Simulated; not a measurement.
Computed with DFT PBE, scalar-relativistic, plane waves, PAW. All cells share a 420 eV cutoff and Γ-centred k meshes spaced about 0.3 Å⁻¹ or finer (0.25 for metals, 2π included). Collinear spin where magnetic atoms keep a moment.

Temperature and zero-point effects are left out.

Compare these two cells of MnSiO, each relaxed at this level.

A. (ferromagnetic moments up to 2.4 μB)

```cif
data_structure
_symmetry_space_group_name_H-M 'Pmmn:1'
_symmetry_Int_Tables_number 59
_cell_length_a 2.7736
_cell_length_b 5.1330
_cell_length_c 4.9820
_cell_angle_alpha 90.000
_cell_angle_beta 90.000
_cell_angle_gamma 90.000
_cell_volume 70.93
loop_
_atom_site_label
_atom_site_type_symbol
_atom_site_symmetry_multiplicity
_atom_site_Wyckoff_symbol
_atom_site_fract_x
_atom_site_fract_y
_atom_site_fract_z
_atom_site_occupancy
Mn1 Mn 2 a 0.00000 0.00000 0.11032 1
Si1 Si 2 b 0.50000 0.00000 0.74306 1
O1 O 2 b 0.50000 0.00000 0.41604 1
```

B. (ferromagnetic moments up to 2.8 μB)

```cif
data_structure
_symmetry_space_group_name_H-M 'P6_3mc'
_symmetry_Int_Tables_number 186
_cell_length_a 3.0048
_cell_length_b 3.0048
_cell_length_c 9.0864
_cell_angle_alpha 90.000
_cell_angle_beta 90.000
_cell_angle_gamma 120.000
_cell_volume 71.05
loop_
_atom_site_label
_atom_site_type_symbol
_atom_site_symmetry_multiplicity
_atom_site_Wyckoff_symbol
_atom_site_fract_x
_atom_site_fract_y
_atom_site_fract_z
_atom_site_occupancy
Mn1 Mn 2 a 0.00000 0.00000 0.98628 1
Si1 Si 2 b 0.33333 0.66667 0.16237 1
O1 O 2 b 0.33333 0.66667 0.34539 1
```

**Question.** Which form is favoured at zero pressure, and by what margin per atom?

**Answer.** B is lower, by 56 meV/atom. A has space group Pmmn (No. 59), 11.8 Å³/atom and no gap on its mesh; B has space group P6_3mc (No. 186), 11.8 Å³/atom and no gap. Counting O atoms around Mn and Si (those within 1.25 times the shortest such distance or 1.15 times the sum of covalent radii), A has Mn 2, Si 1 and B has Mn 3, Si 1. In A, Mn has 2 O at 2.06 Å, 2 Si at 2.30 Å and 2 Si at 2.67 Å; Si is surrounded by 1 O at 1.63 Å, 2 Mn at 2.30 Å and 2 Mn at 2.67 Å; O is surrounded by 1 Si at 1.63 Å and 2 Mn at 2.06 Å. In B, around Mn lie 3 O at 2.16 Å and 3 Si at 2.36 Å; around Si lie 1 O at 1.66 Å and 3 Mn at 2.36 Å; O is surrounded by 1 Si at 1.66 Å and 3 Mn at 2.16 Å. Both come from trial cells of a structure search.

No Hubbard U is applied to the 3d shell of Mn. Another magnetic order may lie lower. Cells relaxed within their symmetry can be saddle points.

Wall-clock times, where recorded: PBE cell relaxation (2 runs, 6 atoms), 1.9 to 5.5 min each on one thread; PBE phonon run, 19 min on 3 threads. They ran on Intel Xeon at 2.7 GHz. Launch command of the longest: `dft run input.yaml --threads 3 --pin off --max-ram 7680MiB --backend cpu --events-out ev --progress --plain --runs-dir out`. The times give a sense of scale, and aren't a controlled comparison. The hosts were shared with other jobs. The program was a development build.
